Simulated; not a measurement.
Computed with DFT PBE, scalar-relativistic, plane waves, PAW. Settings: cutoff 420 eV, Γ-centred meshes spaced at most about 0.3 Å⁻¹, and about 0.25 Å⁻¹ or finer for metals (2π included), Gaussian smearing. No spin polarisation in the final relaxations.

All energies are static (0 K, no zero-point motion).

Two forms of Ga3As were relaxed alike.

A.

Space group P-6m2 (No. 187). a = 4.138 Å, b = 4.138 Å, c = 8.052 Å, α = 90.00°, β = 90.00°, γ = 120.00°
| atom | site | symmetry | x | y | z |
| --- | --- | --- | --- | --- | --- |
| Ga | 2h | 3m. | 0.3333 | 0.6667 | 0.1628 |
| Ga | 1d | -6m2 | 0.3333 | 0.6667 | 0.5000 |
| As | 1b | -6m2 | 0.0000 | 0.0000 | 0.5000 |

B.

Space group R3m:H (No. 160). a = 3.858 Å, b = 3.858 Å, c = 19.546 Å, α = 90.00°, β = 90.00°, γ = 120.00°
```
atom  site  symmetry       x       y       z
  Ga    3a        3m  0.0000  0.0000  0.1441
  Ga    3a        3m  0.0000  0.0000  0.2997
  Ga    3a        3m  0.6667  0.3333  0.0542
  As    3a        3m  0.6667  0.3333  0.2197
```

Task: Which would you expect to be lower, and how large is the difference?

Result: B is lower, by 0.39 eV/atom. A has space group P-6m2 (No. 187), 29.8 Å³/atom and no gap on its mesh; B has space group R3m (No. 160), 21.0 Å³/atom and no gap. Counting Ga atoms around As (those within 1.25 times the shortest such distance or 1.15 times the sum of covalent radii; a plus sign parts nearer from farther groups), A has As 3 and B has As 6+1. The denser one is the lower, and pressure would at first widen the difference. Both come from invented guesses. A third cell relaxed alike, in R-3m, lies 18 meV/atom below the lower of the two.

Cells relaxed within their symmetry can be saddle points.

Timing: 3 of the runs behind this (PBE cell relaxation; inputs of 4 atoms) needed 3.4 to 13 min of wall time each, on one thread of Intel Xeon Platinum 8259CL (Skylake/Cascade Lake). Launch command: `dft run input.yaml --threads 1 --pin off --max-ram 2560MiB --backend cpu --events-out ev --progress --plain --runs-dir out`. The hosts were shared, and the program was a development build.
